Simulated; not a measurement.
Space group P-6m2 (No. 187). a = 7.163 Å, b = 7.163 Å, c = 3.651 Å, α = 90.00°, β = 90.00°, γ = 120.00°
```json
{"atom": "Zr", "site": "3j", "symmetry": "mm2", "x": "0.0193", "y": "0.5096", "z": "0.0000"}
{"atom": "Pd", "site": "1a", "symmetry": "-6m2", "x": "0.0000", "y": "0.0000", "z": "0.0000"}
{"atom": "Se", "site": "3k", "symmetry": "mm2", "x": "0.1663", "y": "0.8337", "z": "0.5000"}
{"atom": "Se", "site": "1f", "symmetry": "-6m2", "x": "0.6667", "y": "0.3333", "z": "0.5000"}
```

Equation of state of this Zr$_{3}$PdSe$_{4}$ structure (not necessarily the ground state), with shape and atoms relaxed at each volume where symmetry leaves them free. It has no gap at any of these volumes. Computed with DFT PBE, scalar-relativistic, plane waves, PAW.

Cutoff 420 eV; k points 6×6×8 on the computed 8-atom cell (Γ-centred); Gaussian smearing, width 0.10 eV; no spin polarisation.

```tsv
V (Å³/atom)	E − E(largest V) (meV/atom)	P (GPa)
17.845	60.23	16.12
18.453	9.08	10.98
19.061	-24.15	6.67
19.670	-42.36	3.06
20.278	-47.97	0.02
20.886	-43.05	-2.51
21.495	-29.34	-4.62
22.306	0.00	-6.84
```

Fit a third-order Birch–Murnaghan equation, E = E0 + (9V0B0/16)·[(x − 1)³B0' + (x − 1)²(6 − 4x)] with x = (V0/V)^(2/3), to E(V).

V0 = 20.28 Å³/atom, B0 = 92 GPa, B0' = 5.0.

The cell was found from a proposed guess, not taken from experiment.

Of two of the runs behind this (PBE cell relaxation; inputs of 8 atoms), the shorter needed 24 s of wall time and the longer 3 min, on one thread of Arm Neoverse V2. Launch command: `dft run input.yaml --threads 1 --pin off --max-ram 2560MiB --backend cpu --events-out ev --progress --plain --runs-dir out`. The hosts were shared with other jobs. The program was a development build.
